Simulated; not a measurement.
Ta₅Cu: which arrangement of Ta and Cu?

Method: DFT PBE, scalar-relativistic, plane waves, PAW. All cells share a 420 eV cutoff and Γ-centred k meshes spaced at most about 0.3 Å⁻¹ (about 0.25 or finer for metals, 2π included). No spin polarisation.

All energies are static (0 K, no zero-point motion). Each row is a relaxed arrangement of Ta and Cu on shared sites of the bcc type. The column n gives the unlike atoms among the 8 nearest shared sites, averaged over those sites; energies count from the lowest row.

| row | space group | source | atoms | n (of 8) | V (Å³/atom) | gap on mesh (eV) | ΔE (meV/atom) |
| --- | --- | --- | --- | --- | --- | --- | --- |
| 1 | Cmme (No. 67) | invented | 12 | 0.67 | 17.37 | 0 | 0 |
| 2 | Cmmm (No. 65) | invented | 6 | 1.33 | 17.35 | 0 | ? |
| 3 | P-3m1 (No. 164) | invented | 6 | 2.67 | 17.37 | 0 | 104 |
| 4 | P4/mmm (No. 123) | invented | 6 | 2.67 | 17.27 | 0 | 5 |

The cell of row 2:

```
CELL_PARAMETERS angstrom
1.69941 -2.26781 0.00000
1.69941 2.26781 0.00000
0.00000 0.00000 13.50858
ATOMIC_POSITIONS crystal
Ta 0.50000 0.50000 0.15405
Ta 0.00000 0.00000 0.32469
Ta 0.50000 0.50000 0.50000
Ta 0.50000 0.50000 0.84595
Ta 0.00000 0.00000 0.67531
Cu 0.00000 0.00000 0.00000
```

Question: Estimate the missing energy, and say where the row ranks.

Answer: 3 meV/atom, level, within the noise, with row 1 and level, within the noise, with row 4. The count n alone doesn't order these rows. Rows 3 and 4 share n and still differ by 99 meV/atom, so farther pairs, strain or a change of electronic state count too. Row 2: Ta on a site of symmetry mm2 has 2 Cu at 2.69 Å, 6 Ta at 2.83–2.86 Å, 2 Cu at 3.08 Å and 4 Ta at 3.23–3.40 Å; Ta on a second site of symmetry mm2 is surrounded by 8 Ta at 2.83–2.91 Å and 6 Ta at 3.23–3.40 Å; around Ta on a site of symmetry mmm lie 8 Ta at 2.83–2.91 Å and 6 Ta at 3.28–3.40 Å; around Cu lie 4 Ta at 2.69 Å, 4 Cu at 2.83 Å, 4 Ta at 3.08 Å and 2 Cu at 3.40 Å.

The k mesh leaves some 4 meV/atom of noise in the energy of each metallic cell. Spin–orbit coupling, which can matter for Ta, is left out. The one arrangement computed on the fcc type lies 71 meV/atom higher than the lowest row. The lowest form computed is outside the table: P4/nmm, 33 meV/atom below the lowest row. Only small cells were tried; in real samples the shared sites are often disordered. Some candidate types were left out of the draw beforehand, so a known form may be missing.

Only the trigonal arrangement, row 3, stands clearly apart; the other three are practically degenerate. Its penalty doesn't come from a larger average volume, since row 1 has the same 17.37 Å³/atom. A likelier cause is how the copper is dispersed. In row 2 copper forms sheets with Cu–Cu contacts at 2.83 Å, whereas the trigonal stacking probably surrounds each Cu with Ta in the second shell as well as the first. Tantalum owes its cohesion to a partly filled 5d band, while copper's nearly full 3d shell adds little to d bonding, so arrangements that interrupt the Ta network less should be favoured. Local strain could contribute too, and the energies don't separate the two effects.

The near-degeneracy of the other rows gives no basis for choosing a preferred layering, and the lower P4/nmm form rules out all four as the ground state. Tantalum and copper are known to be almost immiscible; without energies relative to the two elements, this ranking doesn't show that any Ta₅Cu arrangement would resist separation.
